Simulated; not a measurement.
# Hf, A15: geometry optimisation

These are results of DFT, RPBE, plane waves (420 eV) with PAW, scalar-relativistic, not measurements. The PAW files were generated under PBE, with cores re-solved for the functional.

k-point mesh 5×5×5, Fermi-Dirac smearing 0.1 eV, no spin polarisation. Cell and atoms relax.

Starting structure:

```yaml
crystal:
  lattice:
    - [5.6361846402, 0.0, 0.0]
    - [0.0, 5.6361846402, 0.0]
    - [0.0, 0.0, 5.6361846402]
  atoms:
    - { symbol: Hf, position: [0.0, 0.0, 0.0] }
    - { symbol: Hf, position: [0.5, 0.5, 0.5] }
    - { symbol: Hf, position: [0.25, 0.0, 0.5] }
    - { symbol: Hf, position: [0.75, 0.0, 0.5] }
    - { symbol: Hf, position: [0.5, 0.25, 0.0] }
    - { symbol: Hf, position: [0.5, 0.75, 0.0] }
    - { symbol: Hf, position: [0.0, 0.5, 0.25] }
    - { symbol: Hf, position: [0.0, 0.5, 0.75] }
hamiltonian:
  xc: rpbe
  pseudopotentials:
    kind: paw
    paw:
      Hf: "pseudopotentials/Hf.paw"
basis:
  ecutwfc: 420
  fft_grid_basis: typed
kpoints:
  mp_grid: { grid: [5, 5, 5], shift: [0, 0, 0] }
magnetization:
  spin_polarized: false
scf:
  occupations: { method: fermi_dirac, width: 0.1 }
relax:
  max_steps: 60
  f_tol: 0.01
  cell: {}
```

**Question.** What cell does the relaxation end in?

**Answer.** Pm-3n with a = 5.712 Å; 23.30 Å³ per atom against 22.38 at the start (4.1 %).

**Question.** How much energy does the relaxation gain?

**Answer.** 10.6 meV per atom.

Timing: the RPBE relaxation behind this (8 atoms in its input) needed 21 s of wall time on 4 threads of Arm Neoverse V2, with a peak memory of 0.8 GiB. Command: `dft run input.yaml --threads 4 --pin off --max-ram 8192MiB --backend cpu --events-out ev --progress --plain --runs-dir out`. The host was shared, so the time is rough. The program was a development build.
